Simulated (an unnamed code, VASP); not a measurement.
Two plane-wave programs on MgSe

POSCAR

```
MgSe
1.0
    0.0481713721      3.0217128572      3.0217128572
    3.0217128572      0.0481713721      3.0217128572
    3.0217128572      3.0217128572      0.0481713721
Mg Se
1 1
Direct
    0.0013463600      0.0013463600      0.0013463600
    0.2486536400      0.2486536400      0.2486536400
```

The input INCAR.step1:

```
SYSTEM = MgSe
ALGO = Normal
EDIFF = 1E-5
ENCUT = 520
GGA = PE
ISIF = 2
ISMEAR = 0
LASPH = .TRUE.
LCHARG = .FALSE.
LREAL = .FALSE.
LWAVE = .TRUE.
NBANDS = 11
NELM = 100
PREC = Accurate
SIGMA = 0.01
```

The input INCAR.step2:

```
SYSTEM = MgSe
ALGO = Normal
EDIFF = 1E-6
ENCUT = 520
GGA = PE
HFSCREEN = 0.2079
ISIF = 2
ISMEAR = 0
ISTART = 1
LASPH = .TRUE.
LCHARG = .FALSE.
LHFCALC = .TRUE.
LREAL = .FALSE.
LWAVE = .FALSE.
NBANDS = 11
NELM = 100
PREC = Accurate
PRECFOCK = Normal
SIGMA = 0.01
```

Contents of KPOINTS:

```
k-points
0
G
  6 6 6
  0 0 0
```

Input for the unnamed code:

```yaml
crystal:
  lattice:
    - [0.0481713721, 3.0217128572, 3.0217128572]
    - [3.0217128572, 0.0481713721, 3.0217128572]
    - [3.0217128572, 3.0217128572, 0.0481713721]
  atoms:
    - { symbol: Mg, position: [0.00134636, 0.00134636, 0.00134636] }
    - { symbol: Se, position: [0.24865364, 0.24865364, 0.24865364] }
kpoints:
  mp_grid: { grid: [6, 6, 6] }
  band_path:
    path:
      - [0.0, 0.0, 0.0]
      - [-0.5, -0.5, 0.0]
      - [-0.375, -0.375, 0.25]
      - [-0.375, 0.0, 0.375]
      - [0.0, 0.0, 0.5]
      - [-0.5, -0.25, 0.25]
    npoints: 1
hamiltonian:
  xc: hse06
scf:
  occupations: { method: fixed }
  n_extra_bands: 4
output:
  forces: true
  stress: true
  eigenvalues: true
```

Change from the starting cell: shear_111 strain +2.4%.

Alike in both runs: task single point; functional HSE06; k mesh 6 × 6 × 6; no spin polarisation.

```csv
,VASP,unnamed code
version,VASP 6.6.1,unnamed code
potentials or method,"VASP PAW PBE potentials, release 64 (Mg, Se)","plane waves, PAW"
plane-wave cutoff (eV),520,420
occupations,"gaussian, width 0.01 eV",fixed
valence electrons in the cell,8,26
```

The unnamed code gave:

```
gap on the k mesh at the Fermi level (eV)       : 3.45
pressure (GPa)                                  : -1.0
largest component of the traceless stress (GPa) : 0.42
```

What did VASP give for the same quantities?

gap on the k mesh at the Fermi level (eV): 3.43; pressure (GPa): -1.2; largest component of the traceless stress (GPa): 0.42.

The two sets of potentials don't hold the same shells in valence. The unnamed code warned: «stress_exchange_threshold_loose».

Caveats: the PAW data sets were made with another functional, which shifts forces and pressure a little (VASP).
